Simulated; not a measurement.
Input

```yaml
crystal:
  lattice:
    - [5.7758268996, 0.0, 0.0]
    - [-2.8879134498, 5.0020128229, 0.0]
    - [0.0, 0.0, 3.4846963481]
  atoms:
    - { symbol: Pb, position: [1.0, 0.0, 0.0] }
    - { symbol: Pb, position: [0.3333333333, 0.6666666667, 0.5] }
    - { symbol: Pb, position: [0.6666666667, 0.3333333333, 0.5] }
hamiltonian:
  xc: rpbe
  pseudopotentials:
    kind: paw
    paw:
      Pb: "pseudopotentials/Pb.paw"
basis:
  ecutwfc: 420
  fft_grid_basis: typed
kpoints:
  mp_grid: { grid: [8, 8, 12], shift: [0, 0, 0] }
magnetization:
  spin_polarized: false
scf:
  occupations: { method: fermi_dirac, width: 0.1 }
```

Terminal output

```
Engine: dft, aarch64-unknown-linux-gnu
Pseudopotentials: kind: paw
Pseudopotential: Pb, paw, valence charge 14, recommended cutoff 420 eV (normal) 
Functional definition: RPBE
  parameter kappa = 0.804
  parameter beta = 0.06672455060314922
  exchange = rpbe_x(kappa = kappa, mu = beta*pi^2/3)
  correlation = pbe_c(beta = beta)
Crystal: 3 atoms, lattice volume = 100.676 Å³
Basis set: ecut = 420 eV, 1955 PW (Γ)
Bands: 25, of which v1, the nominal top of the filled ones, is band 21 counted from 1 (20 counted from 0)
Symmetry: 24 space group operations
Space group: P6/mmm (ITA 191), of the structure as read, at distance tolerance 4.7e-5 Å
k-points: 70 of 768
Non-local potential: Pb, projectors of the file, l = 0: 2, l = 1: 2, l = 2: 2, l = 3: 2
PAW form: soft (Blöchl's): semilocal exchange-correlation on the pseudo side does not see the compensation charge
PAW frozen core: Pb, regenerated for the run's functional, and the local potential with it (the file was generated under x = pbe(κ = 0.804, μ = 0.2195149727645171), c = pbe(β = 0.06672455060314922))
PAW one-centre angular grid: Pb, 590 points (default); XC on 64 Gauss nodes
Initial density: superposition of atomic densities (neutral atoms: chi_scale 0, normalization atom), corrected by the library's trained network
Initial wavefunctions: pseudopotential atomic-orbital guess
Functional: x = rpbe, c = pbe(β = 0.06672455060314922)
SCF iter   1: F=—  HF=-35764.898638 eV  |F-HF|=—  |Δ(HF+E_count)|=         —  Δρ=2.31e-3  dr2=6.72e-3  ethr=1.77e-3  ⟨swp⟩=8.9  Hψ=18845  notcnv=0  defer=19
automatic band count: the SCF goes on with 29 bands, as 25 were too few: the levels above may hold too much charge
SCF iter   2: F=—  HF=-35764.894538 eV  |F-HF|=—  |Δ(HF+E_count)|=   4.10e-3  Δρ=9.07e-4  dr2=1.75e-3  ethr=1.60e-5  ⟨swp⟩=2.3  Hψ=3832  notcnv=0  defer=19
SCF iter   3: F=—  HF=-35764.894300 eV  |F-HF|=—  |Δ(HF+E_count)|=   2.39e-4  Δρ=3.03e-4  dr2=2.73e-4  ethr=4.16e-6  ⟨swp⟩=2.2  Hψ=2808  notcnv=0  defer=19
SCF iter   4: F=—  HF=-35764.894282 eV  |F-HF|=—  |Δ(HF+E_count)|=   1.80e-5  Δρ=1.04e-4  dr2=7.20e-6  ethr=6.49e-7  ⟨swp⟩=3.0  Hψ=3581  notcnv=0  defer=19
SCF iter   5: F=—  HF=-35764.894279 eV  |F-HF|=—  |Δ(HF+E_count)|=   2.21e-6  Δρ=1.32e-5  dr2=1.77e-7  ethr=1.71e-8  ⟨swp⟩=2.0  Hψ=3417  notcnv=0  defer=19
SCF iter   6: F=-35764.894280 eV  HF=-35764.894280 eV  |F-HF|=3.70e-9  |Δ(HF+E_count)|=   1.07e-7  Δρ=3.48e-6  dr2=1.40e-8  ethr=2.38e-10  ⟨swp⟩=2.7  Hψ=3873  notcnv=0
SCF 1 converged in 6 iterations: F = -35764.894280 eV  dr2 = 1.40e-8
SCF converged after 6 iterations
Free energy (F): -35764.894280 eV
Harris-Foulkes:  -35764.894280 eV  (|F-HF|=3.70e-9)
Internal energy: -35764.847350 eV  (E = F + TS)
E sigma→0 (E₀):  -35764.870815 eV
Entropy (-TS):   -0.046930 eV (-15.643 meV/atom)
Fermi energy:    9.615394 eV
--- Per-component energies (eV) ---
  E_band       = -164.632069
  E_kinetic    = 863.208848
  E_local      = -3257.227270  (includes V_loc(G=0)·N_el)
  E_nonlocal   = 1048.030884
  E_hartree    = 1289.764610
  E_xc         = -661.641896
  E_vxc        = -394.221828  (∫ρ·V_xc dr)
  E_paw        = -31262.304094  (= ΣΔE_a)
  E_vpaw       = -1003.950274  (= ΣTr[D̂ρ^β])
  E_aug_tail   = 0.000139  (compensation charges beyond the density's cutoff)
  E_ewald      = -3784.912798
  E_core_change = 0.234227  (= ΣΔE_core)
  E_smearing   = -0.046930  (= −TS)
  E_closure    = 0.000000  (closes the sum)
  Σ components = -35764.894280   (vs F -35764.894280, Δ=0.00e0)
```

Time and hardware: the run behind this (3 atoms in its input) took 5.6 s of wall time on 2 threads (processor not recorded). The program was a development build.
